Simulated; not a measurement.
## Energy, volume and coordination in Ge5Pt

All numbers below come from an electronic-structure code, DFT PBE, scalar-relativistic, plane waves, PAW. Settings: cutoff 420 eV, Γ-centred meshes spaced at most about 0.3 Å⁻¹, and about 0.25 Å⁻¹ or finer for metals (2π included), Gaussian smearing. No spin polarisation.

All energies are static (0 K, no zero-point motion). Rows are sorted by volume; energies count from the lowest form computed. Coordination counts Ge atoms around Pt (those within 1.25 times the shortest such distance or 1.15 times the sum of covalent radii, 1.27 where that leaves under three; the shortest distance is added where it exceeds 1.18 times the sum of covalent radii). The table shows 5 of 8 forms computed.

```tsv
row	form	source	atoms	coordination	V (Å³/atom)	gap on mesh (eV)	ΔE (meV/atom)
1	F-43m	invented	6	Pt 16 from 3.2 Å	19.3	0	595
2	P-6m2	invented	6	Pt 6	19.5	0	262
3	P4/mmm	invented	6	Pt 8	20.3	0	104
4	P-3m1	invented	12	Pt 7	22.0	0	0
5	P4/mmm	invented	6	Pt 4	22.6	0	?
```

The cell of row 5:

```cif
data_structure
_symmetry_space_group_name_H-M 'P 1'
_symmetry_Int_Tables_number 1
_cell_length_a 5.0921
_cell_length_b 5.0921
_cell_length_c 5.2193
_cell_angle_alpha 90.000
_cell_angle_beta 90.000
_cell_angle_gamma 90.000
_cell_volume 135.34
loop_
_atom_site_label
_atom_site_type_symbol
_atom_site_fract_x
_atom_site_fract_y
_atom_site_fract_z
_atom_site_occupancy
Ge1 Ge 0.00000 0.50000 0.00000 1
Ge2 Ge 0.50000 0.00000 0.00000 1
Ge3 Ge 0.00000 0.50000 0.50000 1
Ge4 Ge 0.50000 0.00000 0.50000 1
Ge5 Ge 0.50000 0.50000 0.50000 1
Pt1 Pt 0.00000 0.00000 0.50000 1
```

Q: How far above the lowest form does the open row lie?

A: 0.60 eV/atom, which puts it above row 1, the highest in the table. Counting Ge atoms around Pt, row 5 has Pt 4 and the lowest form (row 4) has Pt 7. Row 5 holds Ge–Ge bonds in all directions (shortest 2.55 Å); the lowest form (row 4) holds Ge–Ge nets (shortest 2.49 Å).

An observed structure of this formula, if there is one, may be missing.

The k mesh leaves some 4 meV/atom of noise in the energy of each metallic cell. These runs have no spin–orbit coupling, which can matter for Pt. Cells relaxed within their symmetry can be saddle points. Some structure types and database cells were kept out of the candidates from the start, so a known form may be missing.

Row 5 is costly probably because of how its atoms are bonded, not simply because it is open. Its cell is a simple-cubic-like framework with ordered vacancies. Pt has a square of Ge neighbours, and two of the five Ge atoms keep only two close neighbours, in a straight line. Such Ge can't form the directional sp bonds it favours, and a shortest Ge–Ge contact of 2.55 Å doesn't make up for that.

Row 1 fails in the opposite way: its many Pt–Ge contacts are too long for strong bonds, as if Pt sat in a cage meant for a larger atom. Row 4 seems to strike a balance, combining short Ge–Ge bonds with moderate Pt coordination. Energy therefore follows neither volume nor coordination number alone: it falls as the cells expand from row 1 to row 4, and row 5 breaks the trend. Rows 1 and 5 are too close to rank. Nothing here shows whether row 4 would resist decomposition into Ge and a Pt-richer germanide.
